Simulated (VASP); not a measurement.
**VASP 6.6.1 run: CaS**

INCAR

```
NELM = 55
GGA = PE
IBRION = -1
PREC = Accurate
LWAVE = .FALSE.
SIGMA = 0.02
ENCUT = 520
LASPH = .TRUE.
ALGO = Damped
EDIFF = 1E-7
LCHARG = .FALSE.
ISMEAR = -1
ISIF = 2
NSW = 0
TIME = 2
LREAL = .FALSE.
NBANDS = 15
```

KPOINTS

```
KPOINTS created by Atomic Simulation Environment
0
Gamma
8 8 8
0 0 0
```

POSCAR

```
Ca S
 1.0000000000000000
     3.3423107234999998    0.0000000000000000    0.0000000000000000
     0.0000000000000000    3.3423107234999998    0.0000000000000000
     0.0000000000000000    0.0000000000000000    3.3423107234999998
 Ca  S
   1   1
Cartesian
  0.0000000000000000  0.0000000000000000  0.0000000000000000
  1.6711553617499997  1.6711553617499997  1.6711553617499997
```

The recommended PBE PAW datasets give the neutral cell 16 valence electrons.

Command

```
mpirun -np 1 vasp_std
```

OSZICAR

```
N       E                     dE             d eps       ncg     rms           ort
DAV:   1     0.150648541821E+03    0.15065E+03   -0.83535E+03   525   0.110E+03
DAV:   2     0.158337223191E+02   -0.13481E+03   -0.12698E+03   525   0.294E+02
DAV:   3    -0.656372504727E+01   -0.22397E+02   -0.21071E+02   525   0.109E+02
DAV:   4    -0.911831938141E+01   -0.25546E+01   -0.23976E+01   525   0.391E+01
DAV:   5    -0.958779879919E+01   -0.46948E+00   -0.45497E+00   525   0.120E+01
SDA:   6    -0.914565540008E+01    0.44214E+00   -0.17427E+01   525   0.871E+00   0.000E+00
DMP:   7    -0.762510998138E+01    0.15205E+01   -0.16314E+02   525   0.816E+01  -0.267E+01
DMP:   8     0.108855057810E+02    0.18511E+02   -0.21730E+03   525   0.109E+03  -0.234E+02
DMP:   9     0.292002426312E+03    0.28112E+03   -0.23245E+04   525   0.116E+04  -0.247E+03
DMP:  10     0.479034191975E+03    0.18703E+03   -0.15573E+04   525   0.779E+03  -0.189E+03
...
DMP:  47     0.317798088811E+03   -0.17024E+03   -0.35330E+03   525   0.177E+03  -0.935E+02
DMP:  48     0.485330958838E+03    0.16753E+03   -0.87358E+03   525   0.437E+03  -0.338E+03
DMP:  49     0.317399814621E+03   -0.16793E+03   -0.34525E+03   525   0.173E+03  -0.100E+03
DMP:  50     0.489356360012E+03    0.17196E+03   -0.86412E+03   525   0.432E+03  -0.327E+03
DMP:  51     0.318685426465E+03   -0.17067E+03   -0.33929E+03   525   0.170E+03  -0.939E+02
DMP:  52     0.484635330908E+03    0.16595E+03   -0.88354E+03   525   0.442E+03  -0.348E+03
DMP:  53     0.319317088939E+03   -0.16532E+03   -0.34645E+03   525   0.173E+03  -0.102E+03
DMP:  54     0.487193015113E+03    0.16788E+03   -0.85350E+03   525   0.427E+03  -0.323E+03
DMP:  55     0.318784724393E+03   -0.16841E+03   -0.31216E+03   525   0.156E+03  -0.846E+02
   1 F= 0.31878472E+03 E0= 0.31878517E+03  d E =-.882855E-03
```

Standard output (part)

```
POSCAR found type information on POSCAR CaS
 POSCAR found :  2 types and       2 ions
 LDA part: xc-table for (Slater+PW92), standard interpolation
 POSCAR, INCAR and KPOINTS ok, starting setup
 WAVECAR not read
 entering main loop
 final diagonalization occupied
|     The electronic self-consistency was not achieved in the given           |
|     number of steps (NELM). The forces and other quantities evaluated       |
|     might not be reliable so examine the results carefully. If you find     |
|     spurious results, we suggest increasing NELM, if you were close to      |
|     convergence or switching to a different ALGO or adjusting the           |
|     density mixing parameters otherwise.                                    |
```

It didn't converge.

Why shouldn't this run be trusted?

Damping step far too long. It didn't converge.

Timing: the VASP run behind this (2 atoms in its input) lasted 47 s of wall time on one MPI rank of Intel Xeon Platinum 8488C. The host was shared with other jobs, which can slow a run.
